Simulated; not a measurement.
Computed with DFT PBE, scalar-relativistic, plane waves, PAW. All cells share a 420 eV cutoff and Γ-centred k meshes spaced at most about 0.3 Å⁻¹ (2π included). No spin polarisation.

Each guess is relaxed in cell and atoms at zero pressure, on a coarse mesh first where it starts far from rest and then on a converged one. The steps can't lower the symmetry of the start, but it can rise. Energies are static (0 K, no zero-point motion).

Two unrelaxed guesses for ScAl3N4:

A.

```cif
data_structure
_symmetry_space_group_name_H-M 'P-4m2'
_symmetry_Int_Tables_number 115
_cell_length_a 3.3512
_cell_length_b 3.3512
_cell_length_c 9.4787
_cell_angle_alpha 90.000
_cell_angle_beta 90.000
_cell_angle_gamma 90.000
_cell_volume 106.45
loop_
_atom_site_label
_atom_site_type_symbol
_atom_site_symmetry_multiplicity
_atom_site_Wyckoff_symbol
_atom_site_fract_x
_atom_site_fract_y
_atom_site_fract_z
_atom_site_occupancy
Sc1 Sc 1 c 0.50000 0.50000 0.50000 1
Al1 Al 2 e 0.00000 0.00000 0.75000 1
Al2 Al 1 b 0.50000 0.50000 0.00000 1
N1 N 2 g 0.50000 0.00000 0.87500 1
N2 N 2 g 0.50000 0.00000 0.37500 1
```

B.

```cif
data_structure
_symmetry_space_group_name_H-M 'I4/mmm'
_symmetry_Int_Tables_number 139
_cell_length_a 4.7393
_cell_length_b 4.7393
_cell_length_c 9.4787
_cell_angle_alpha 90.000
_cell_angle_beta 90.000
_cell_angle_gamma 90.000
_cell_volume 212.90
loop_
_atom_site_label
_atom_site_type_symbol
_atom_site_symmetry_multiplicity
_atom_site_Wyckoff_symbol
_atom_site_fract_x
_atom_site_fract_y
_atom_site_fract_z
_atom_site_occupancy
Sc1 Sc 2 b 0.50000 0.50000 0.00000 1
Al1 Al 4 d 0.00000 0.50000 0.25000 1
Al2 Al 2 a 0.00000 0.00000 0.00000 1
N1 N 4 c 0.00000 0.50000 0.00000 1
N2 N 4 e 0.00000 0.00000 0.25000 1
```

Problem. Which guess leads to the lower structure, and by how much?

Solution. A ends lower, by 94 meV/atom. A: P-4m2 at 13.3 Å³/atom → P-4m2 at 11.6 Å³/atom; B: I4/mmm at 13.3 Å³/atom → I4/mmm at 9.3 Å³/atom. Counting N atoms around Al and Sc (those within 1.25 times the shortest such distance or 1.15 times the sum of covalent radii, 1.27 where that leaves under three), the end of A has Sc 4, Al 4 and the end of B has Sc 6, Al 6. End of A. Conventional cell: a = 3.194 Å, c = 9.088 Å. Sc is surrounded by 4 N at 2.07 Å; Al on a site of symmetry 2mm is surrounded by 4 N at 1.92–1.93 Å; N on its first site has 4 Al at 1.92 Å; 2 more sites not described. End of B. Conventional cell: a = 4.254 Å, c = 8.258 Å. Around Sc lie 6 N at 2.13–2.17 Å and 12 Al at 2.96–3.01 Å; around Al on a site of symmetry 4/mmm lie 2 N at 1.96 Å, 4 N at 2.13 Å, 8 Al at 2.96 Å and 4 Sc at 3.01 Å; N on a site of symmetry 4mm is surrounded by 1 Al at 1.96 Å, 4 Al at 2.13 Å and 1 Sc at 2.17 Å; 2 more sites not described.

Ends held by symmetry can be saddle points. Neither end is the lowest form computed: that has Sc and Al ordered on wurtzite sites, space group Pmn2_1 (No. 31) and lies 53 meV/atom below the better end. Some types were kept out of the candidates beforehand, so the set may lack a known form.
